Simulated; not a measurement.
All numbers below come from DFT PBE, scalar-relativistic, plane waves, PAW. Settings: cutoff 420 eV, Γ-centred meshes spaced at most about 0.3 Å⁻¹, and about 0.25 Å⁻¹ or finer for metals (2π included), Gaussian smearing. No spin polarisation.

Each guess is relaxed in cell and atoms at zero pressure, on a coarse mesh first where it starts far from rest and then on a converged one. The steps can't lower the symmetry of the start, but it can rise. Energies are static (0 K, no zero-point motion).

Two unrelaxed guesses for Te2As3:

A.

```cif
data_structure
_symmetry_space_group_name_H-M 'Pmmm'
_symmetry_Int_Tables_number 47
_cell_length_a 4.7359
_cell_length_b 5.3276
_cell_length_c 5.4750
_cell_angle_alpha 90.000
_cell_angle_beta 90.000
_cell_angle_gamma 90.000
_cell_volume 138.14
loop_
_atom_site_label
_atom_site_type_symbol
_atom_site_symmetry_multiplicity
_atom_site_Wyckoff_symbol
_atom_site_fract_x
_atom_site_fract_y
_atom_site_fract_z
_atom_site_occupancy
Te1 Te 1 c 0.00000 0.00000 0.50000 1
Te2 Te 1 b 0.50000 0.00000 0.00000 1
As1 As 2 s 0.50000 0.00000 0.72427 1
As2 As 1 g 0.00000 0.50000 0.50000 1
```

B.

```cif
data_structure
_symmetry_space_group_name_H-M 'P-3m1'
_symmetry_Int_Tables_number 164
_cell_length_a 4.9845
_cell_length_b 4.9845
_cell_length_c 6.3564
_cell_angle_alpha 90.000
_cell_angle_beta 90.000
_cell_angle_gamma 120.000
_cell_volume 136.77
loop_
_atom_site_label
_atom_site_type_symbol
_atom_site_symmetry_multiplicity
_atom_site_Wyckoff_symbol
_atom_site_fract_x
_atom_site_fract_y
_atom_site_fract_z
_atom_site_occupancy
Te1 Te 2 d 0.33333 0.66667 0.19911 1
As1 As 2 d 0.33333 0.66667 0.67364 1
As2 As 1 a 0.00000 0.00000 0.00000 1
```

Question: Where do they end, and which end is lower?

Answer: B ends lower, by 0.41 eV/atom. A: Pmmm at 27.6 Å³/atom → Pmmm at 44.3 Å³/atom; B: P-3m1 at 27.4 Å³/atom → P-3m1 at 27.7 Å³/atom. Counting all near atoms (for each partner element, those within 1.25 times its shortest distance or 1.15 times the sum of covalent radii, where it is the nearest in units of that sum or under 1.3; the shortest distance is added where it exceeds 1.18 times the sum of covalent radii; a slash parts the counts of unlike sites), the end of A has Te 2/6, As 2/4 and the end of B has Te 8, As 5/6 from 3.3 Å. End of A. Conventional cell: a = 5.150 Å, b = 5.410 Å, c = 7.942 Å. Te on its first site is surrounded by 2 As at 2.71 Å and 4 As at 2.91 Å; Te on its second site has 2 As at 2.62 Å; As on a site of symmetry mm2 has 1 Te at 2.62 Å, 1 As at 2.70 Å and 2 Te at 2.91 Å; 1 more site not described. End of B. Conventional cell: a = 5.171 Å, c = 5.979 Å. Te is surrounded by 1 As at 2.67 Å, 3 As at 2.99 Å and 4 As at 3.28–3.31 Å; around As on a site of symmetry 3m lie 1 Te at 2.67 Å, 3 Te at 2.99 Å, 3 As at 3.26 Å and 1 Te at 3.31 Å; As on a site of symmetry -3m is surrounded by 6 As at 3.26 Å and 6 Te at 3.28 Å.

Ends held by symmetry can be saddle points. Neither end is the lowest form computed: that has space group P-3m1 (No. 164) and lies 0.34 eV/atom below the better end. Even the lowest of the cells shown lies +0.40 eV/atom against the elements. Weakly bound directions are ill-defined at this level, which has no dispersion term (P-3m1), and this can change margins and order among such cells. These runs have no spin–orbit coupling, which can matter for Te. In P-3m1, Pmmm an odd number of electrons in the primitive cell allows no gap without spin; a larger cell or a magnetic state could open one. Some structure types and database cells were kept out of the candidates from the start, so a known form may be missing.
